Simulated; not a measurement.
**A trial form of CoPdO₂**

Theory: DFT PBE, scalar-relativistic, plane waves, PAW. Cutoff 420 eV, Gaussian smearing, Γ-centred meshes. Cell and atoms relax first on a coarse mesh, the cell is then made exact in the group found at 0.06 to 0.08 Å, and last on a converged mesh; the steps can't lower the symmetry of their start. Collinear spin, starting moments Co 3.0 μB.

Recipe of this trial structure of CoPdO₂: species swapped into a database cell of RbGdO2 (R-3m, No. 166), with Co on the Rb sites and Pd on the Gd sites. The dimensions are guesses.

```cif
data_structure
_symmetry_space_group_name_H-M 'P 1'
_symmetry_Int_Tables_number 1
_cell_length_a 5.4095
_cell_length_b 5.4095
_cell_length_c 5.4095
_cell_angle_alpha 30.049
_cell_angle_beta 30.049
_cell_angle_gamma 30.049
_cell_volume 35.16
loop_
_atom_site_label
_atom_site_type_symbol
_atom_site_fract_x
_atom_site_fract_y
_atom_site_fract_z
_atom_site_occupancy
Co1 Co 0.00000 0.00000 0.00000 1
Pd1 Pd 0.50000 0.50000 0.50000 1
O1 O 0.77382 0.77382 0.77382 1
O2 O 0.22618 0.22618 0.22618 1
```

Formation energies are uncorrected and refer to the elements' standard structures at the same level (O₂ as a molecule).

Q: Which structure results?

A: The symmetry stays R-3m (No. 166). The end has the layered alpha-NaFeO2 type. The volume per atom grows by 22.6 %, from 8.8 to 10.8 Å³. The shortest distance goes from 1.86 Å (Pd–O) to 1.89 Å (Co–O). The ratio c/a of the conventional cell changes by a factor of 1.26. Conventional cell: a = 2.779 Å, c = 19.329 Å. Co has 6 O at 1.89 Å; Pd is surrounded by 6 O at 2.74 Å and 6 Pd at 2.78 Å; O is surrounded by 3 Co at 1.89 Å, 3 O at 2.56 Å and 3 Pd at 2.74 Å.

```cif
data_structure
_symmetry_space_group_name_H-M 'R-3m:H'
_symmetry_Int_Tables_number 166
_cell_length_a 2.7790
_cell_length_b 2.7790
_cell_length_c 19.3287
_cell_angle_alpha 90.000
_cell_angle_beta 90.000
_cell_angle_gamma 120.000
_cell_volume 129.27
loop_
_atom_site_label
_atom_site_type_symbol
_atom_site_symmetry_multiplicity
_atom_site_Wyckoff_symbol
_atom_site_fract_x
_atom_site_fract_y
_atom_site_fract_z
_atom_site_occupancy
Co1 Co 3 a 0.00000 0.00000 0.00000 1
Pd1 Pd 3 b 0.66667 0.33333 0.83333 1
O1 O 6 c 0.00000 0.00000 0.71837 1
```

Q: Give its energy and gap.

A: The energy over the elements is −0.49 eV/atom and the gap on the 12×12×12 mesh of the 4-atom cell is 0 eV (a metal). The net moment per atom is 0.08 μB and the moment by site is Co 0.2 μB.

Whether it is stable depends on the other phases of the system, which aren't compared here.

The last run used collinear spin and Gaussian smearing of 0.10 eV. No Hubbard U is applied to the 3d shell of Co. Another magnetic order may lie lower. A structure relaxed within its symmetry needn't be a true minimum. Site moments count only spheres around the atoms; the net moment includes the space between them.

Timing: 3 of the runs behind this (inputs of 4 atoms; 1 unconverged or failed) lasted 25 s to 5.1 min of wall time each, on one thread of Arm Neoverse V1. Launch command: `dft run input.yaml --threads 1 --pin off --max-ram 2560MiB --backend cpu --events-out ev --progress --plain --runs-dir out`. The hosts were shared, so the times are rough. The program was a development build.
